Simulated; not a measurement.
Level of theory: DFT PBE, scalar-relativistic, plane waves, PAW. All cells share a 420 eV cutoff and Γ-centred k meshes spaced at most about 0.3 Å⁻¹ (about 0.25 or finer for metals, 2π included). No spin polarisation.

Each guess is relaxed in cell and atoms at zero pressure, on a coarse mesh first where it starts far from rest and then on a converged one. The steps can't lower the symmetry of the start, but it can rise. Energies are static (0 K, no zero-point motion).

Two unrelaxed guesses for Te₃MoPt:

A.

```yaml
crystal:
  lattice:
    - [5.68489, 0.00000, 0.00000]
    - [0.00000, 5.68489, 0.00000]
    - [0.00000, 0.00000, 5.68489]
  atoms:
    - { symbol: Te, position: [0.00000, 0.50000, 0.50000] }
    - { symbol: Te, position: [0.50000, 0.00000, 0.50000] }
    - { symbol: Te, position: [0.50000, 0.50000, 0.00000] }
    - { symbol: Mo, position: [0.50000, 0.50000, 0.50000] }
    - { symbol: Pt, position: [0.00000, 0.00000, 0.00000] }
```

B.

```yaml
crystal:
  lattice:
    - [4.67376, 0.00000, 0.00000]
    - [0.00000, 4.67376, 0.00000]
    - [0.00000, 0.00000, 5.92397]
  atoms:
    - { symbol: Te, position: [0.50000, 0.50000, 0.12010] }
    - { symbol: Te, position: [0.00000, 0.50000, 0.52090] }
    - { symbol: Te, position: [0.50000, 0.00000, 0.52090] }
    - { symbol: Mo, position: [0.50000, 0.50000, 0.68000] }
    - { symbol: Pt, position: [0.00000, 0.00000, 0.00000] }
```

Question: Do they relax into the same structure? If not, which is lower?

Answer: No. B ends lower, by 0.51 eV/atom. A: Pm-3m at 36.7 Å³/atom → Pm-3m (antiperovskite type) at 28.2 Å³/atom; B: P4mm at 25.9 Å³/atom → P4mm at 28.3 Å³/atom. Counting Te atoms around Mo and Pt (those within 1.25 times the shortest such distance or 1.15 times the sum of covalent radii; a plus sign parts nearer from farther groups; the shortest distance is added where it is long for a bond), the end of A has Mo 6, Pt 12 from 3.7 Å and the end of B has Mo 5, Pt 4+4 from 3.2 Å. The end of B holds Te–Te nets (shortest 2.92 Å); in the end of A the shortest Te–Te distance is 3.68 Å. End of A. Conventional cell: a = 5.203 Å. Te has 2 Mo at 2.60 Å, 4 Pt at 3.68 Å and 8 Te at 3.68 Å; around Mo lie 6 Te at 2.60 Å; around Pt lie 12 Te at 3.68 Å. End of B. Conventional cell: a = 4.134 Å, c = 8.291 Å. Around Te on a site of symmetry 4mm lie 1 Mo at 2.55 Å and 4 Pt at 3.24 Å; around Mo lie 1 Te at 2.55 Å, 4 Te at 2.73 Å and 4 Pt at 3.14 Å; Pt is surrounded by 4 Mo at 3.14 Å, 4 Te at 3.24 Å, 4 Te at 3.59 Å and 4 Pt at 4.13 Å; 1 more site not described.

Ends held by symmetry can be saddle points. Even the lowest of the cells shown lies +0.39 eV/atom against the elements. No dispersion correction is applied, so the spacing and binding between layers, chains or molecules are poorly described (P4mm), and this can change margins and order among such cells. Spin–orbit coupling, which can matter for Pt and Te, is left out. Some types were kept out of the candidates beforehand, so the set may lack a known form.
